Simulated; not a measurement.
Fe₂Cu₂Ge₄O₁₃: field gradients at two levels of theory

Cell: a computed structure from the Materials Project (it need not be an observed phase), its atoms then relaxed with PBE in this cell.

```
Fe Cu Ge O
1.0
     4.96754    0.00000    0.00000
     0.00000    8.70946    0.00000
    -1.30064    0.00000   12.12889
Fe Cu Ge O
4 4 8 26
Direct
  0.95570 0.06155 0.62271
  0.04430 0.56155 0.37729
  0.04430 0.93845 0.37729
  0.95570 0.43845 0.62271
  0.96040 0.99767 0.87501
  0.03960 0.49767 0.12499
  0.03960 0.00233 0.12499
  0.96040 0.50233 0.87501
  0.60658 0.75000 0.50799
  0.39342 0.25000 0.49201
  0.39551 0.75000 0.99433
  0.60449 0.25000 0.00567
  0.32842 0.75000 0.74476
  0.67158 0.25000 0.25524
  0.48029 0.75000 0.24062
  0.51971 0.25000 0.75938
  0.79840 0.41971 0.00274
  0.20160 0.91971 0.99726
  0.20160 0.58029 0.99726
  0.79840 0.08029 0.00274
  0.27601 0.75000 0.43392
  0.72399 0.25000 0.56608
  0.87253 0.42091 0.25896
  0.12747 0.92091 0.74104
  0.12747 0.57909 0.74104
  0.87253 0.07909 0.25896
  0.20814 0.42587 0.49563
  0.79186 0.92587 0.50437
  0.79186 0.57413 0.50437
  0.20814 0.07413 0.49563
  0.55381 0.75000 0.87094
  0.44619 0.25000 0.12906
  0.22451 0.25000 0.66357
  0.77549 0.75000 0.33643
  0.43549 0.25000 0.34926
  0.56451 0.75000 0.65074
  0.36625 0.25000 0.88660
  0.63375 0.75000 0.11340
  0.72920 0.08459 0.75268
  0.27080 0.58459 0.24732
  0.27080 0.91541 0.24732
  0.72920 0.41541 0.75268
```

Sites (sets of like atoms) are named by element and the number of their first atom in this list.

First run. The numbers come from a DFT calculation (PBE, plane waves and PAW, scalar-relativistic, collinear spin, 420 eV cutoff, Γ-centred 7×4×3 k-points, Fermi–Dirac smearing 0.05 eV). Start moments as typed (μB): 5 5 -5 -5 -1 -1 1 1 0 0 0 0 0 0 0 0 0 0 0 0 0 0 0 0 0 0 0 0 0 0 0 0 0 0 0 0 0 0 0 0 0 0 by atom. The program fits them to the shells of the files, so those used differ somewhat.

```json
{"site": "Fe", "atom": "1", "V_zz (10²¹ V/m²)": "-3.03", "η": "0.53", "m (μB)": "3.71"}
{"site": "Cu", "atom": "5", "V_zz (10²¹ V/m²)": "-10.05", "η": "0.24", "m (μB)": "-0.56"}
{"site": "Ge9", "atom": "9", "V_zz (10²¹ V/m²)": "4.74", "η": "0.08", "m (μB)": "0.00"}
{"site": "Ge11", "atom": "11", "V_zz (10²¹ V/m²)": "3.31", "η": "0.64", "m (μB)": "0.00"}
{"site": "Ge13", "atom": "13", "V_zz (10²¹ V/m²)": "3.65", "η": "0.37", "m (μB)": "0.00"}
{"site": "Ge15", "atom": "15", "V_zz (10²¹ V/m²)": "4.53", "η": "0.63", "m (μB)": "0.00"}
{"site": "O17", "atom": "17", "V_zz (10²¹ V/m²)": "-10.75", "η": "0.37", "m (μB)": "0.01"}
{"site": "O21", "atom": "21", "V_zz (10²¹ V/m²)": "8.99", "η": "0.88", "m (μB)": "0.00"}
{"site": "O23", "atom": "23", "V_zz (10²¹ V/m²)": "-9.88", "η": "0.75", "m (μB)": "0.04"}
{"site": "O27", "atom": "27", "V_zz (10²¹ V/m²)": "7.82", "η": "0.58", "m (μB)": "0.04"}
{"site": "O33", "atom": "33", "V_zz (10²¹ V/m²)": "8.43", "η": "0.53", "m (μB)": "0.00"}
{"site": "O35", "atom": "35", "V_zz (10²¹ V/m²)": "13.10", "η": "0.41", "m (μB)": "0.00"}
{"site": "O37", "atom": "37", "V_zz (10²¹ V/m²)": "-10.56", "η": "0.80", "m (μB)": "0.00"}
{"site": "O39", "atom": "39", "V_zz (10²¹ V/m²)": "-8.44", "η": "0.85", "m (μB)": "0.04"}
```

Second run. The same atoms and settings, except that a Hubbard term is added (U = 4.0 eV on Fe d, U = 5.0 eV on Cu d).

**Question.** What does the second run give?

**Answer.** 

| site | atom | V_zz | η | change of V_zz | m (μB) |
| --- | --- | --- | --- | --- | --- |
| Fe | 1 | -3.71 | 0.59 | -0.68 | 3.90 |
| Cu | 5 | -12.71 | 0.28 | -2.66 | -0.65 |
| Ge9 | 9 | 4.93 | 0.07 | +0.19 | 0.00 |
| Ge11 | 11 | 3.28 | 0.69 | -0.03 | 0.00 |
| Ge13 | 13 | 3.78 | 0.27 | +0.13 | 0.00 |
| Ge15 | 15 | 4.74 | 0.60 | +0.21 | 0.00 |
| O17 | 17 | -10.29 | 0.54 | +0.46 | 0.01 |
| O21 | 21 | 9.30 | 0.86 | +0.31 | 0.00 |
| O23 | 23 | -10.37 | 0.75 | -0.49 | 0.03 |
| O27 | 27 | 8.21 | 0.74 | +0.39 | 0.03 |
| O33 | 33 | 8.43 | 0.45 | 0.00 | 0.00 |
| O35 | 35 | 13.10 | 0.40 | 0.00 | 0.00 |
| O37 | 37 | -10.59 | 0.81 | -0.03 | 0.00 |
| O39 | 39 | -8.87 | 0.89 | -0.43 | 0.03 |

The largest change of V_zz is on Cu, from -10.05 to -12.71. In per cent, |V_zz| changes by +23 on Fe, +26 on Cu, -1 to +5 on Ge, -4 to +5 on O (all sites that start above 0.5). Where |V_zz| stays above 0.1, η moves most on O17, from 0.37 to 0.54. The table leaves out 1 of the 15 sites, with |V_zz| up to 10.88; their tensors move by 0.06 at most along any direction. The statements above cover all sites. The absolute magnetisation of the cell goes from 20.7 to 21.7 μB. Isomer shifts (Fe against α-Fe, from the density at the nucleus and a line fitted to measured compounds for each functional; the lines scatter by about 0.1 mm/s, so smaller changes between functionals mean little): Fe 0.63 → 0.44 mm/s.

With these PAW files V_zz is typically within 2 to 3 % of all-electron values, but misses above 10 % occur on Fe. The magnetic order is the one that the run reached from its start moments, not necessarily the measured one.
For the first run: The largest force is 0.3 eV/Å, so the atoms aren't at the calculated equilibrium and relaxing them would move these values.
For the second run: The largest force is 0.4 eV/Å, so the atoms aren't at the calculated equilibrium and relaxing them would move these values.

Of two timed runs behind this (inputs of 42 atoms), the shorter took 6.1 min of wall time and the longer 6.3 min, on 4 threads of Intel Xeon 6975P-C (Granite Rapids). Launch command: `dft run input.yaml --threads 4 --pin off --max-ram 10240MiB --backend cpu --events-out ev --progress --plain --runs-dir out`. The hosts were shared with other jobs. The program was a development build.
